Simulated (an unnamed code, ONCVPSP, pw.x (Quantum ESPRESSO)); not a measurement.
# radium (Ra): does the ONCV potential hold in the solid?

radium, optimised norm-conserving Vanderbilt (ONCV), made with ONCVPSP 4.0.1.1 (patched build) (PBE, scalar-relativistic). Core [Xe] 4f14 5d10, reference 6s2 6p6 7s2. Waves: 6s+7s: rc 2.45 bohr, ncon 3, nbas 7, qcut 3.8 1/bohr, 2 projectors; 6p: rc 2.30 bohr, ncon 4, nbas 8, qcut 3 1/bohr, 1 projector; d scattering state at 0.2 Ha: rc 2.35 bohr, ncon 4, nbas 7, qcut 4.5 1/bohr, 1 projector. Local part: polynomial inside 1.70 bohr (lpopt 5, dvloc0 1 Ha). Core correction: none.

In the d channel the program set the typed energies aside and used 0.050 Ha.

Atomic tests: cutoffs needed: 22 Ha and 38 Ha (the cutoffs (Ha) at which the residual kinetic energy of the hardest occupied pseudo-wave falls to 1 and 0.1 mHa per electron); ghost test: no bound ghost flagged; GHOST(+) flagged for s at 23.7 eV; largest excitation error: -61 meV (all-electron minus pseudo) for 6s1 6p6 7s2, out of 4 test configurations.

Crystal test: bcc Ra in pw.x 7.5, no spin, 9³ k-points, Fermi–Dirac smearing 0.01 Ry, cutoffs 90/360 Ry. The reference is all-electron LAPW (unnamed code) with the same functional, mesh and smearing; V0 and B0 come from Birch–Murnaghan fits to the pressures at five volumes. Errors are pseudo minus all-electron; Δ is the rms difference of the E(V) curves that follow from these fits, minima aligned, over ±6 % about the mean V0. Mesh and smearing are coarse, so the numbers serve the comparison and aren't converged zero-temperature values; the lattice is a test structure that the element need not adopt.

```csv
V (Å³/atom),P all-electron (GPa),P pseudo (GPa)
64.820,0.81,0.75
66.526,0.56,0.50
68.232,0.34,0.27
69.938,0.13,0.07
71.644,-0.05,-0.11
```

All-electron: a0 = 5.221 Å (V0 = 71.15 Å³/atom), B0 = 7.5 GPa.

Pseudopotential: mean pressure error (GPa): -0.06; a0 (Å): 5.206; a0 error (%): -0.28; B0 error (%): +2.6; Δ (meV/atom): 1.0. The generator flags a localised state at positive energy (s at 24 eV).

Task: At the middle volume, how do free energy and pressure move when the wave cutoff is lowered (ecutrho kept at four times it)?

Result:

```tsv
cutoff (Ry)	shift of F (meV/atom)	shift of P (GPa)
40	+173.3	-0.64
54	+117.2	-0.05
72	+29.2	-0.56
```

Input at the middle volume:

```
&control
  calculation='scf', prefix='x', pseudo_dir='./', outdir='./tmp', tstress=.true., disk_io='none'
/
&system
  ibrav=0, nat=1, ntyp=1, ecutwfc=90, ecutrho=360, nbnd=12,
  occupations='smearing', smearing='fd', degauss=0.01
/
&electrons
  conv_thr=1e-09, mixing_beta=0.4, electron_maxstep=70
/
ATOMIC_SPECIES
Ra 1.0 Ra.UPF
CELL_PARAMETERS angstrom
  -2.57420247 2.57420247 2.57420247
  2.57420247 -2.57420247 2.57420247
  2.57420247 2.57420247 -2.57420247
ATOMIC_POSITIONS crystal
Ra 0.0000 0.0000 0.0000
K_POINTS automatic
9 9 9 0 0 0
```

```bash
pw.x < Ra.scf.in > Ra.scf.out
```

Lines of the output:

```
Message from routine setup:
     using ibrav=0 with symmetry is DISCOURAGED, use correct ibrav instead
     lattice parameter (alat)  =       8.4256  a.u.
     unit-cell volume          =     460.4524 (a.u.)^3
     number of electrons       =        10.00
     number of Kohn-Sham states=           12
     kinetic-energy cutoff     =      90.0000  Ry
     charge density cutoff     =     360.0000  Ry
     scf convergence threshold =      1.0E-09
     Exchange-correlation= PBE
     number of k points=    35  Fermi-Dirac smearing, width (Ry)=  0.0100
     iteration #  1     ecut=    90.00 Ry     beta= 0.40
     total energy              =     -48.61402689 Ry
     estimated scf accuracy    <       0.00140367 Ry
     iteration #  2     ecut=    90.00 Ry     beta= 0.40
     total energy              =     -48.61415907 Ry
     estimated scf accuracy    <       0.00031173 Ry
     iteration #  3     ecut=    90.00 Ry     beta= 0.40
     total energy              =     -48.61422533 Ry
     estimated scf accuracy    <       0.00002937 Ry
     iteration #  4     ecut=    90.00 Ry     beta= 0.40
     total energy              =     -48.61422989 Ry
     estimated scf accuracy    <       0.00000067 Ry
     iteration #  5     ecut=    90.00 Ry     beta= 0.40
     total energy              =     -48.61423033 Ry
     estimated scf accuracy    <       0.00000006 Ry
     iteration #  6     ecut=    90.00 Ry     beta= 0.40
     total energy              =     -48.61423035 Ry
     estimated scf accuracy    <          4.2E-09 Ry
     iteration #  7     ecut=    90.00 Ry     beta= 0.40
     the Fermi energy is     6.1258 ev
!    total energy              =     -48.61423035 Ry
     estimated scf accuracy    <          1.2E-10 Ry
     smearing contrib. (-TS)   =      -0.00524791 Ry
     The total energy is F=E-TS. E is the sum of the following terms:
     one-electron contribution =     -11.87524762 Ry
     hartree contribution      =       7.50522831 Ry
     xc contribution           =      -6.83321457 Ry
     ewald contribution        =     -37.40574856 Ry
     convergence has been achieved in   7 iterations
          total   stress  (Ry/bohr**3)                   (kbar)     P=        2.73
     Message from routine punch:
     Nothing written, as per user request (disk_io='none')
```

The run at the middle volume (35 k-points, 7 iterations) took about 49 s on one core of a shared host (Neoverse-V1, 64 threads, 503 GiB, load 74).
